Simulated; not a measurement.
Clusters are cut from relaxed bulk SiC (F-43m, 10.50 Å³/atom, gap on the mesh 1.37 eV) and relaxed in a periodic box with vacuum; the excess energy counts from that bulk. Caps count from half an H2 molecule.

Theory: DFT PBE, scalar-relativistic, plane waves, PAW.

Settings: cutoff 420 eV, Γ-centred mesh 1×1×1 on the computed 28-atom cell, Gaussian smearing of 0.05 eV; no spin polarisation.

Start (C5Si5H18, sphere cut):

```xyz
28
Lattice="13.6000 0.0000 0.0000 0.0000 14.4000 0.0000 0.0000 0.0000 14.7000" Properties=species:S:1:pos:R:3 pbc="T T T"
C     6.8000    6.1051    8.4449
Si    5.7051    7.2000    7.3500
C     6.8000    8.2949    6.2551
Si    7.8949    5.0101    7.3500
Si    7.8949    9.3899    7.3500
C     4.6101    6.1051    6.2551
C     8.9899    6.1051    6.2551
Si    7.8949    7.2000    5.1601
Si    7.8949    7.2000    9.5399
C     8.9899    8.2949    8.4449
H     6.1707    5.4758    9.0742
H     4.8448    8.0603    8.2103
H     6.1707    8.9242    5.6258
H     7.0347    4.1499    6.4897
H     8.7552    4.1499    8.2103
H     7.0347   10.2501    8.2103
H     8.7552   10.2501    6.4897
H     5.2394    5.4758    5.6258
H     3.9808    5.4758    6.8844
H     3.9808    6.7344    5.6258
H     9.6192    5.4758    5.6258
H     9.6192    6.7344    6.8844
H     7.0347    6.3397    4.2999
H     8.7552    8.0603    4.2999
H     7.0347    8.0603   10.4001
H     8.7552    6.3397   10.4001
H     9.6192    8.9242    9.0742
H     9.6192    7.6656    7.8156
```

What does the relaxation give?

The free energy falls by 19 meV/atom.

| Item | Value |
| --- | --- |
| excess energy (eV per host atom) | -0.119 |
| gap on the mesh (eV) | 5.92 |
| highest filled level or Fermi level under vacuum (eV) | 6.88 |

Relaxed structure:
```yaml
crystal:
  lattice:
    - [13.60000, 0.00000, 0.00000]
    - [0.00000, 14.40000, 0.00000]
    - [0.00000, 0.00000, 14.70000]
  atoms:
    - { symbol: C, position: [0.50749, 0.42266, 0.57055] }
    - { symbol: Si, position: [0.42458, 0.49831, 0.49834] }
    - { symbol: C, position: [0.50749, 0.57202, 0.42424] }
    - { symbol: Si, position: [0.58551, 0.34276, 0.49887] }
    - { symbol: Si, position: [0.57957, 0.65501, 0.49821] }
    - { symbol: C, position: [0.33309, 0.42899, 0.43043] }
    - { symbol: C, position: [0.65858, 0.40998, 0.41182] }
    - { symbol: Si, position: [0.58551, 0.49884, 0.34597] }
    - { symbol: Si, position: [0.57956, 0.49817, 0.65185] }
    - { symbol: C, position: [0.65033, 0.59109, 0.58924] }
    - { symbol: H, position: [0.46038, 0.37785, 0.61323] }
    - { symbol: H, position: [0.36786, 0.56168, 0.56042] }
    - { symbol: H, position: [0.46038, 0.61559, 0.38034] }
    - { symbol: H, position: [0.52044, 0.27513, 0.44999] }
    - { symbol: H, position: [0.65331, 0.28729, 0.55818] }
    - { symbol: H, position: [0.50945, 0.72108, 0.54282] }
    - { symbol: H, position: [0.64898, 0.71127, 0.44119] }
    - { symbol: H, position: [0.36877, 0.38063, 0.38306] }
    - { symbol: H, position: [0.28569, 0.38834, 0.47606] }
    - { symbol: H, position: [0.28568, 0.47556, 0.39063] }
    - { symbol: H, position: [0.69200, 0.36074, 0.36358] }
    - { symbol: H, position: [0.71991, 0.44528, 0.44640] }
    - { symbol: H, position: [0.52044, 0.44894, 0.27972] }
    - { symbol: H, position: [0.65330, 0.55939, 0.29163] }
    - { symbol: H, position: [0.50944, 0.54371, 0.71657] }
    - { symbol: H, position: [0.64898, 0.43997, 0.70697] }
    - { symbol: H, position: [0.67737, 0.64207, 0.63917] }
    - { symbol: H, position: [0.71607, 0.55953, 0.55832] }
```

Each run keeps its start's symmetry and one magnetic start, so lower states can exist.

It took 33 s on 4 threads of Arm Neoverse V2, on a shared host, peak memory 1.6 GiB.